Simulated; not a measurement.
Method: DFT PBE, scalar-relativistic, plane waves, PAW. All cells share a 420 eV cutoff and Γ-centred k meshes spaced about 0.3 Å⁻¹ or finer (0.25 for metals, 2π included). These runs have no spin polarisation.

A search over trial structures of TiGeRu4 gave this relaxed cell.

```xyz
6
Lattice="3.0031 0.0000 0.0000 0.0000 3.0031 0.0000 0.0000 0.0000 9.4889" Properties=species:S:1:pos:R:3 pbc="T T T"
Ti    0.0000    0.0000    0.0000
Ge    1.5016    1.5016    4.7445
Ru    1.5016    1.5016    1.4994
Ru    0.0000    0.0000    3.3040
Ru    1.5016    1.5016    7.9895
Ru    0.0000    0.0000    6.1849
```

Wave vectors count in units of this cell's reciprocal vectors.

Question: Is this structure dynamically stable, and if not, what does it turn into?

Answer: No. The phonons on a 2×2×1 q mesh of the computed 6-atom cell go imaginary, to 95i cm⁻¹ at q = (0.00, -0.50, 0.00). (Phonon run: 10×10×4 k mesh, Gaussian smearing of 0.10 eV.) With atoms moved at random and symmetry off, it falls by 19 meV/atom into Pmma (No. 51). Conventional cell: a = 6.121 Å, b = 2.954 Å, c = 9.467 Å. Ti is surrounded by 8 Ru at 2.59–2.67 Å, 1 Ru at 2.88 Å and 4 Ti at 2.95–3.12 Å; Ge has 8 Ru at 2.53–2.63 Å, 4 Ge at 2.95–3.06 Å and 2 Ru at 3.24 Å; around Ru on a site of symmetry m lie 4 Ti at 2.59–2.67 Å, 8 Ru at 2.62–3.03 Å and 1 Ge at 3.24 Å; around Ru on a site of symmetry mm2 lie 4 Ge at 2.63 Å, 9 Ru at 2.84–3.07 Å and 1 Ti at 2.88 Å; 1 more site not described.

```
CELL_PARAMETERS angstrom
6.12096 0.00000 0.00000
0.00000 2.95375 0.00000
0.00000 0.00000 9.46738
ATOMIC_POSITIONS crystal
Ti 0.25000 0.50000 0.46851
Ti 0.75000 0.50000 0.53149
Ge 0.50000 0.00000 0.00000
Ge 0.00000 0.00000 0.00000
Ru 0.46404 0.00000 0.65838
Ru 0.03596 0.00000 0.65838
Ru 0.75000 0.50000 0.83584
Ru 0.25000 0.50000 0.85471
Ru 0.53596 0.00000 0.34162
Ru 0.96404 0.00000 0.34162
Ru 0.75000 0.50000 0.14529
Ru 0.25000 0.50000 0.16416
```

Phonons of metals hang on the k mesh and the smearing.

Wall time of the runs, where recorded: PBE cell relaxation (2 runs, 6 to 12 atoms), 85 s to 2.2 min each on 1 to 4 threads; PBE phonon run, 10 min on 3 threads. They ran on Arm Neoverse V2. Launch command of the longest: `dft run input.yaml --threads 3 --pin off --max-ram 7680MiB --backend cpu --events-out ev --progress --plain --runs-dir out`. Each time covers all that its run computed. The hosts were shared, and the program was a development build.
